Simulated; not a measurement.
**Screened interactions in CuF3 (honeycomb trihalide sheet)**

How strongly is the local Coulomb interaction screened in CuF3 (honeycomb trihalide sheet)?

Program: an electronic-structure code. Level of theory: non-magnetic PBEsol, then constrained RPA, plane waves, PAW. Results are calculated unless marked as measured.

## 1. Set-up

The cell holds 8 atoms: 2 Cu and 6 F. Its edges and angles: a = 5.159 Å, b = 5.159 Å, c = 28.291 Å, α = 90.0°, β = 90.0°, γ = 120.0°. Vacuum lies along c.

The structure was relaxed with PBEsol. The structure was generated from a model, not taken from a measurement. The runs that relaxed it are not among those shown. The program's search for lower electronic states was switched off, so nothing shows that the state found is the lowest. The default PAW set here is soft_2. Its files were made with PBE. The Coulomb interaction is cut off across the vacuum.

## 2. PBEsol bands and orbital weights

This step: DFT, PBEsol, plane waves, PAW.

input.yaml reads:

```yaml
crystal:
  lattice:
    - [-2.10606446, -2.10606446, 4.21212892]
    - [4.21212892, -2.10606446, -2.10606446]
    - [16.33393194, 16.33393194, 16.33393194]
  atoms:
    - { symbol: Cu, position: [0.3333333333, 0.6666666667, 0.3224606945] }
    - { symbol: Cu, position: [0.6666666667, 0.3333333333, 0.3224606945] }
    - { symbol: F, position: [0.3745621779, 0.0, 0.3573881492] }
    - { symbol: F, position: [0.0, 0.3745621779, 0.3573881492] }
    - { symbol: F, position: [0.6254378221, 0.6254378221, 0.3573881492] }
    - { symbol: F, position: [0.6254378221, 0.0, 0.2875332397] }
    - { symbol: F, position: [0.0, 0.6254378221, 0.2875332397] }
    - { symbol: F, position: [0.3745621779, 0.3745621779, 0.2875332397] }
  periodic: [true, true, false]
kpoints:
  mp_grid: { grid: [6, 6, 1] }
  band_path:
    path:
      - [0.0, 0.0, 0.0]
      - [0.5, 0.0, 0.0]
      - [0.33333333, 0.33333333, 0.0]
      - [0.0, 0.0, 0.0]
    npoints: 10
hamiltonian:
  xc: pbesol
scf:
  occupations: { method: gaussian, width: 0.08 }
  n_extra_bands: 24
  max_iter: 150
  lower_state_search: "off"
output:
  eigenvalues: true
  forces: true
  stress: true
  fatbands: true
  write_density: true
  write_potential: true
  elf: true
  volumetric_format: npy
```

Run with:

```sh
$ dft run input.yaml --threads 8 --pin off --max-ram 14745MiB --backend cpu --events-out ev --progress --plain --runs-dir out
```

Numbers of over 12 decimals in the logs are rounded to 6 here.

The log of the run:

```text
scf.n_extra_bands = 24 over 40 filled bands (N_el = 80.0): the run solves 64 bands
Engine: dft, aarch64-unknown-linux-gnu
Pseudopotentials: kind: paw
Pseudopotential: Cu, paw, valence charge 19, recommended cutoff 420 eV (normal), Cu.paw
Pseudopotential: F, paw, valence charge 7, recommended cutoff 420 eV (normal), F.paw
Functional definition: PBEsol
  exchange = pbesol_x
  correlation = pbesol_c
Crystal: 8 atoms, lattice volume = 652.044 Å³
Basis set: ecut = 420 eV, 12773 PW (Γ), exchange–correlation on 72×72×384 points (8 copies of the dense FFT grid, shifted against one another)
Bands: 64, of which v1, the nominal top of the filled ones, is band 40 counted from 1 (39 counted from 0)
Symmetry: 12 space group operations
Space group: P-31m (ITA 162), of the structure as read, at distance tolerance 8.7e-5 Å
k-points: 7 of 36
Non-local potential: Cu, projectors of the file, l = 0: 3, l = 1: 2, l = 2: 3, l = 3: 1
Non-local potential: F, projectors of the file, l = 0: 2, l = 1: 2, l = 2: 1
PAW form: soft (Blöchl's): semilocal exchange-correlation on the pseudo side does not see the compensation charge
PAW frozen core: Cu, regenerated for the run's functional, and the local potential with it (the file was generated under x = pbe(κ = 0.804, μ = 0.219515), c = pbe(β = 0.066725))
PAW frozen core: F, regenerated for the run's functional, and the local potential with it (the file was generated under x = pbe(κ = 0.804, μ = 0.219515), c = pbe(β = 0.066725))
PAW one-centre angular grid: Cu, 590 points (default); XC on 64 Gauss nodes
PAW one-centre angular grid: F, 110 points (default); XC on 64 Gauss nodes
Initial density: superposition of atomic densities (neutral atoms: chi_scale 0, normalization atom), corrected by the library's trained network
Initial wavefunctions: pseudopotential atomic-orbital guess
Functional: x = pbesol(κ = 0.804, μ = 0.123457), c = pbesol(β = 0.046)
SCF iter   1: F=—  HF=-17973.182122 eV  |F-HF|=—  |Δ(HF+E_count)|=         —  Δρ=9.07e-3  dr2=1.82e-1  ethr=1.77e-3  ⟨swp⟩=7.6  Hψ=2304  notcnv=0  defer=87
preconditioner: auto → LDOS  [insulator: Δε(μ)=0.122 eV  Ē_g=17.238 eV  σ=0.080 eV  W_gap=0.59  n_scr=82 (ndim 8)  ℏωp=11.6 eV  f_vac=0.838  D(μ)=4.32/eV (n_scr^D=8)  ε∞_Penn≈1.5  β→1.0]
SCF iter   2: F=—  HF=-17973.176695 eV  |F-HF|=—  |Δ(HF+E_count)|=   5.43e-3  Δρ=6.46e-3  dr2=1.25e-1  ethr=2.28e-4  ⟨swp⟩=3.0  Hψ=944  notcnv=0  defer=112
SCF iter   3: F=—  HF=-17973.125332 eV  |F-HF|=—  |Δ(HF+E_count)|=   5.14e-2  Δρ=2.41e-3  dr2=2.37e-2  ethr=1.56e-4  ⟨swp⟩=2.9  Hψ=712  notcnv=0  defer=112
SCF iter   4: F=—  HF=-17973.120859 eV  |F-HF|=—  |Δ(HF+E_count)|=   4.47e-3  Δρ=1.60e-3  dr2=1.13e-2  ethr=2.97e-5  ⟨swp⟩=2.0  Hψ=574  notcnv=0  defer=112
SCF iter   5: F=—  HF=-17973.119040 eV  |F-HF|=—  |Δ(HF+E_count)|=   1.82e-3  Δρ=8.49e-4  dr2=3.61e-3  ethr=1.41e-5  ⟨swp⟩=1.9  Hψ=461  notcnv=0  defer=112
SCF iter   6: F=—  HF=-17973.119767 eV  |F-HF|=—  |Δ(HF+E_count)|=   7.27e-4  Δρ=1.41e-4  dr2=5.62e-5  ethr=4.51e-6  ⟨swp⟩=2.3  Hψ=493  notcnv=0  defer=112
SCF iter   7: F=—  HF=-17973.120447 eV  |F-HF|=—  |Δ(HF+E_count)|=   6.80e-4  Δρ=3.48e-5  dr2=4.01e-6  ethr=7.02e-8  ⟨swp⟩=3.3  Hψ=933  notcnv=0  defer=112
iter 8 met the thresholds in force, and the SCF goes on: an eigenvalue changes by 11.06 meV, over its tolerance of 10.00 meV (output.eigenvalues, Limitations)
SCF iter   8: F=-17973.120467 eV  HF=-17973.120466 eV  |F-HF|=3.50e-7  |Δ(HF+E_count)|=   1.94e-5  Δρ=5.22e-6  dr2=7.87e-8  ethr=1.25e-10  ⟨swp⟩=36.7  Hψ=6255  notcnv=0
SCF iter   9: F=-17973.120467 eV  HF=-17973.120467 eV  |F-HF|=3.33e-8  |Δ(HF+E_count)|=   4.18e-7  Δρ=6.94e-7  dr2=1.82e-9  ethr=9.84e-11  ⟨swp⟩=15.9  Hψ=3482  notcnv=0
SCF 1 converged in 9 iterations: F = -17973.120467 eV  dr2 = 1.82e-9
  greatest PAW one-centre occupation: 1.000 electrons in one spin orbital (limit 2), on the Cu atom at site 1 (counted from 0), in its partial waves of l = 0
NSCF: frozen V_eff on 31 k-points
WARN: The output density's exchange-correlation potential varies sharply where the density is thin. Do not read a vacuum level from v_tot or v_xc, or from such a field of the output density. On a cell that repeats whose density bears no net charge and no dipole along the vacuum's axis use v_es (v_loc + v_h of the components); under efield.dipole_correction with no amplitude use v_es + v_field, which holds any externa [...]
SCF converged after 9 iterations
an eigenvalue changed by more than its tolerance at an iteration that met the thresholds in force, so the SCF went on 1 time: the last check found none over its tolerance
Free energy (F): -17973.120467 eV
Harris-Foulkes:  -17973.120467 eV  (|F-HF|=3.33e-8)
Internal energy: -17973.100673 eV  (E = F + TS)
E sigma→0 (E₀):  -17973.110570 eV
Entropy (-TS):   -0.019794 eV (-2.474 meV/atom)
Fermi energy:    -8.800514 eV
--- Per-component energies (eV) ---
  E_band       = -2414.218639
  E_kinetic    = 1813.918252
  E_local      = -168998.319977  (includes V_loc(G=0)·N_el)
  E_nonlocal   = 1202.482875
  E_hartree    = 82817.824823
  E_xc         = -642.997804
  E_vxc        = -830.069724  (∫ρ·V_xc dr)
  E_paw        = -4384.433551  (= ΣΔE_a)
  E_vpaw       = -1237.886617  (= ΣTr[D̂ρ^β])
  E_aug_tail   = 0.012419  (compensation charges beyond the density's cutoff)
  E_ewald      = 70217.745229
  E_core_change = 0.667060  (= ΣΔE_core)
  E_smearing   = -0.019794  (= −TS)
  E_closure    = 0.000000  (closes the sum)
  Σ components = -17973.120467   (vs F -17973.120467, Δ=0.00e0)
--- Forces (eV/Å), atoms counted from 1 ---
  atom   1  Cu     0.00000000     0.00000000     0.00000000
  atom   2  Cu    -0.00000000    -0.00000000    -0.00000000
  atom   3  F      0.00558905     0.00558905     0.00139204
  atom   4  F      0.00139204     0.00558905     0.00558905
  atom   5  F      0.00558905     0.00139204     0.00558905
  atom   6  F     -0.00558905    -0.00558905    -0.00139204
  atom   7  F     -0.00139204    -0.00558905    -0.00558905
  atom   8  F     -0.00558905    -0.00139204    -0.00558905
  max |Σ_I F_I| component: 5.20e-18 eV/Å
--- 2D stress c σ (N/m, compression-positive) ---
        0.016402      -0.008201      -0.008201
       -0.008201       0.016402      -0.008201
       -0.008201      -0.008201       0.016402
  P = ½ c Tr σ = 0.0246 N/m
--- Band table (eV; the first three rows and the last of 7) ---
  k-point 0: bands = [... 36 lower, -10.0912, -10.0912, -8.8912, -8.8912, -8.4815, -8.4815, -2.1536, -0.4799 (-0.4809°), ... 20 higher]
  k-point 1: bands = [... 36 lower, -10.0014, -9.9892, -8.9056, -8.8979, -8.5488, -8.4745, -1.8385, -0.2662 (-0.2672°), ... 20 higher]
  k-point 2: bands = [... 36 lower, -9.9761, -9.8530, -8.9440, -8.9324, -8.6325, -8.4665, -0.9974 (-0.9974°), 0.3551 (0.3541°), ... 20 higher]
  k-point 6: bands = [... 36 lower, -10.0290, -9.9068, -9.0189, -8.8224, -8.8224, -8.3720, 0.5918 (0.5919°), 0.5918 (0.5919°), ... 20 higher]
  ° read free of the cell's end (the report's vacuum.weakly_bound_levels)
  °? not known for the slab's own: over its row's bound_up_to_ev there, or no deeper under its free states than its continued_xc_part_ev in size
```

Run time: 15 s. Hardware: 8 threads of Arm Neoverse V1, shared host; peak memory 1.9 GiB.

Reading the cycles: dr2 is the Hartree energy of the density residual (eV), the measure of convergence; HF is the Harris–Foulkes estimate of the energy, which meets the free energy F at convergence.

Electronic bands along the path, in eV, zero at the Fermi level:

```
  point  band 37  band 38  band 39  band 40  band 41  band 42  band 43
      Γ    -1.29    -1.29    -0.09    -0.09     0.32     0.32     6.65
halfway    -1.18    -1.11    -0.12    -0.11     0.20     0.33     7.33
      M    -1.20    -1.00    -0.19    -0.14     0.16     0.34     8.73
halfway    -1.19    -1.05    -0.21    -0.10     0.08     0.39     8.90
      K    -1.23    -1.11    -0.22    -0.02    -0.02     0.43     9.39
halfway    -1.15    -1.12    -0.14    -0.10     0.15     0.35     7.54
      Γ    -1.29    -1.29    -0.09    -0.09     0.32     0.32     6.65
```

Of the projections kept (Cu 3d, F 2p), the largest for each band there; the rest of the weight can lie on other orbitals:

```
point     band 37    band 38    band 39    band 40    band 41    band 42    band 43
    Γ   F 2p 0.57  F 2p 0.57  F 2p 0.55  F 2p 0.55  F 2p 0.52  F 2p 0.52  F 2p 0.06
    M  Cu 3d 0.49  F 2p 0.54  F 2p 0.52  F 2p 0.55  F 2p 0.52  F 2p 0.51  F 2p 0.11
    K   F 2p 0.59  F 2p 0.50  F 2p 0.55  F 2p 0.51  F 2p 0.51  F 2p 0.53  F 2p 0.12
    Γ   F 2p 0.57  F 2p 0.57  F 2p 0.55  F 2p 0.55  F 2p 0.52  F 2p 0.52  F 2p 0.06
```

ELF in the ca plane at fractional y = 0.333, with atoms of Cu and F within 0.2 Å of it. It is the smooth field of the valence electrons, not physical close to the nuclei.

Ten even steps from '0' (0.00) to '9' (0.82), each cell a mean:
```
00000000000000000000000279899620000000000000
00000000000000000000000137887410000000000000
00000000000000000000012222442100000000000000
00000000000000000000013752100000000000000000
00000000000000000000025983100000000000000000
00000000000000000000112552100000000000000000
00000000000000000024542121000000000000000000
00000000000000000268997200000000000000000000
00000000000000001379889510000000000000000000
00000000000000001379999510000000000000000000
00000000000000000257997200000000000000000000
00000000000000000013442014553100000000000000
00000000000000000000000158997410000000000000
00000000000000000000000289899620000000000000
```
Columns run along c (16.0 Å, from fractional 0.02 to 0.59 of the cell), rows up along a (5.2 Å). Atoms in or near the plane, at fractional coordinates: Cu at (0.32, 0.67), F at (0.36, 0.00), F at (0.29, 0.37).

Valence density in the ca plane at fractional y = 0.333, with atoms of Cu and F within 0.2 Å of it. It is the smooth field of the valence electrons, not physical close to the nuclei.

Ten steps, logarithmic in the rise over the least value, from '0' (0 e/Å³) to '9' (44 e/Å³), each cell a mean:
```
00000000000000000000000025652000000000000000
00000000000000000000000113331000000000000000
00000000000000000000002432110000000000000000
00000000000000000000015874100000000000000000
00000000000000000000026995100000000000000000
00000000000000000000015773100000000000000000
00000000000000000000112321000000000000000000
00000000000000000002442100000000000000000000
00000000000000000013664100000000000000000000
00000000000000000003553100000000000000000000
00000000000000000001231000000000000000000000
00000000000000000000000000100000000000000000
00000000000000000000000013431000000000000000
00000000000000000000000025652000000000000000
```
Columns run along c (16.0 Å, from fractional 0.02 to 0.59 of the cell), rows up along a (5.2 Å). Atoms in or near the plane, at fractional coordinates: Cu at (0.32, 0.67), F at (0.36, 0.00), F at (0.29, 0.37).

(Part 1 of 2 ends here.)

[Paths, hosts, dates, memory and timing lines, banners, echoed tables and standing remarks are left out of the program output.]

[Logs are printed without paths, hosts, clocks, repeated set-up lines and the standing remarks that a program may print on its own settings, such as how far it seeks lower states.]

[Runs of the session that timed out or met a known fault of the program may be left out.]

[Hosts, paths, dates, database ids (printed as entryN), source tags and the programs' standing remarks are cut or masked in the printed files.]
